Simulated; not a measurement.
YSi2 in the MoSi2-type structure

Computed with an electronic-structure code (plane waves, PAW, 420 eV cutoff): PBE, scalar-relativistic, no spin polarisation, 14×14×14 k-mesh, Gaussian smearing of 0.05 eV. The datasets are the program's generated set soft_2.

```
CELL_PARAMETERS angstrom
-1.69643 1.69643 4.97800
1.69643 -1.69643 4.97800
1.69643 1.69643 -4.97800
ATOMIC_POSITIONS crystal
Y 0.00000 0.00000 0.00000
Si 0.29628 0.29628 0.00000
Si 0.70372 0.70372 0.00000
```

This is a trial structure; measured cells of the compound in the Crystallography Open Database are in space group P6/mmm.

The geometry was relaxed with PBE and stays fixed; the gap of the first row includes a band path, the others are on their meshes. A negative pressure means that the level wants a smaller cell.

| level | k-mesh | gap (eV) | P (GPa) | rough cost (core-min) |
| --- | --- | --- | --- | --- |
| PBE | 14×14×14 | metal | 0.0 | – |
| LDA | 14×14×14 | metal | -4.7 | 0.19 |
| PBE with spin–orbit coupling | 14×14×14 | metal | 0.0 | 1.7 |

Task: What do the gap and the pressure become under PBEsol (14×14×14)?

Result: Gap zero (metallic), pressure -2.8 GPa; cost of the order of 11 core-seconds.

Task: What do the gap and the pressure become under r²SCAN (14×14×14, 500 eV)?

Result: Gap zero (metallic), pressure -0.2 GPa; cost of the order of 40 core-seconds.

**Reading the ladder.**

To first order a pressure P at this geometry moves the equilibrium volume by ΔV/V ≈ P/B0, with B0 = 84 GPa from PBE's equation of state: PBEsol −2.79/84.0 = −3.3 %, about 18.5 Å³/atom; LDA −4.69/84.0 = −5.6 %, about 18.0 Å³/atom (from 19.10). These are estimates, not relaxations.

The pressures rise from LDA over PBEsol to PBE. The gradient terms favour an uneven density and so weaken the binding; PBEsol's are smaller than PBE's, and LDA has none.

The cell is a metal with an odd number of electrons, and spin polarisation wasn't tried.

Pressures are a third of the stress tensor's trace; costs are rough, on shared cores (Arm Neoverse V2).
